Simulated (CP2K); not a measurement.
**VAs under changes of volume**

One of the cells (14.441 Å³/atom); the others are scaled copies at fixed shape and fractional positions:

```xyz
2
Lattice="3.0681 0.0000 0.0000 0.0000 3.0681 0.0000 0.0000 0.0000 3.0681" Properties=species:S:1:pos:R:3 pbc="T T T"
V     0.0000    0.0000    0.0000
As    1.5341    1.5341    1.5341
```

The cell was built by a generator and needn't be a form met in nature.

* Program: CP2K 2026.2
* Functional: PBEsol
* Potentials or basis: POTENTIAL_UZH V GTH-PBE-q13, As GTH-PBE-q5; TZVP-MOLOPT-PBE-GTH basis
* Density cutoff: 6123 eV
* k mesh: 9 × 9 × 9
* Occupations: fermi-dirac, width 0.05 eV
* Spin: collinear spin, ferromagnetic start
* Starting moments: [2.0, 0.0] μB

```csv
volume (Å³/atom),energy over the lowest point (meV/atom),pressure (GPa)
13.574,11.76,7.2
13.863,?,?
14.152,0.00,-0.3
14.441,3.49,-3.5
14.729,12.36,-6.3
15.018,26.05,-8.8
15.307,44.04,-11.1
```

**Question.** What does the run at 13.863 Å³/atom give?

**Answer.** Energy over the lowest point 2.52 meV/atom; pressure 3.2 GPa.

Worked out: A Birch-Murnaghan fit of order 3 (a polynomial in V^(-2/3)) to the other rows has its minimum at 14.12 Å³/atom with B0 = V·E''(V) = 165 GPa and B' = 4.5. It gives 2.51 meV/atom at 13.863 Å³/atom, against the run's 2.52, and -dE/dV = 3.2 GPa, against 3.2.

Energies are extrapolated to zero smearing.

Caveats: the potentials were made for another functional, which shifts forces and pressure; the basis of atomic orbitals isn't converged, which shifts pressures, moduli and gaps.

Cost: 7 timed runs behind this (PBEsol single point; inputs of 2 atoms) needed 54 s to 3.1 min of wall time each (median 86 s), on one thread of Arm Neoverse V1. Launch command: `OMP_NUM_THREADS=1 cp2k.psmp -i vas_eos.inp -o vas_eos.out`. The hosts were shared with other jobs.
